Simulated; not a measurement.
The calculation used DFT PBE, scalar-relativistic, plane waves, PAW. All cells share a 420 eV cutoff and Γ-centred k meshes spaced at most about 0.3 Å⁻¹ (about 0.25 or finer for metals, 2π included). No spin polarisation.

Temperature and zero-point effects are left out.

Two relaxed structures of LuBr5:

A.

```cif
data_structure
_symmetry_space_group_name_H-M 'P3m1'
_symmetry_Int_Tables_number 156
_cell_length_a 5.7719
_cell_length_b 5.7719
_cell_length_c 7.8078
_cell_angle_alpha 90.000
_cell_angle_beta 90.000
_cell_angle_gamma 120.000
_cell_volume 225.27
loop_
_atom_site_label
_atom_site_type_symbol
_atom_site_symmetry_multiplicity
_atom_site_Wyckoff_symbol
_atom_site_fract_x
_atom_site_fract_y
_atom_site_fract_z
_atom_site_occupancy
Lu1 Lu 1 a 0.00000 0.00000 0.39391 1
Br1 Br 1 c 0.66667 0.33333 0.53469 1
Br2 Br 3 d 0.49899 0.50101 0.14803 1
Br3 Br 1 a 0.00000 0.00000 0.71388 1
```

B.

```cif
data_structure
_symmetry_space_group_name_H-M 'P-62m'
_symmetry_Int_Tables_number 189
_cell_length_a 10.1603
_cell_length_b 10.1603
_cell_length_c 3.3603
_cell_angle_alpha 90.000
_cell_angle_beta 90.000
_cell_angle_gamma 120.000
_cell_volume 300.42
loop_
_atom_site_label
_atom_site_type_symbol
_atom_site_symmetry_multiplicity
_atom_site_Wyckoff_symbol
_atom_site_fract_x
_atom_site_fract_y
_atom_site_fract_z
_atom_site_occupancy
Lu1 Lu 1 b 0.00000 0.00000 0.50000 1
Br1 Br 3 f 0.00000 0.78825 0.00000 1
Br2 Br 2 d 0.33333 0.66667 0.50000 1
```

Problem. Which form is favoured at zero pressure, and by what margin per atom?

Solution. B is lower, by 0.35 eV/atom. A has space group P3m1 (No. 156), 37.5 Å³/atom and no gap on its mesh; B has space group P-62m (No. 189), 50.1 Å³/atom and no gap. Counting Br atoms around Lu (those within 1.25 times the shortest such distance or 1.15 times the sum of covalent radii; a plus sign parts nearer from farther groups), A has Lu 1+9 and B has Lu 6. In A, Lu is surrounded by 1 Br at 2.50 Å and 9 Br at 3.47–3.51 Å; around Br on a site of symmetry 3m lie 6 Br at 3.45–3.61 Å and 3 Lu at 3.51 Å; around Br on a site of symmetry m lie 4 Br at 2.87–2.90 Å, 1 Br at 3.45 Å and 2 Lu at 3.47 Å; 1 more site not described. In B, Lu has 6 Br at 2.73 Å and 2 Lu at 3.36 Å; around Br on a site of symmetry m2m lie 2 Lu at 2.73 Å; Br on a site of symmetry -6 is surrounded by 2 Br at 3.36 Å (long contacts). Both come from invented guesses.

Weakly bound directions are ill-defined at this level, which has no dispersion term (P3m1, P-62m), and this can change margins and order among such cells. Cells relaxed within their symmetry can be saddle points.
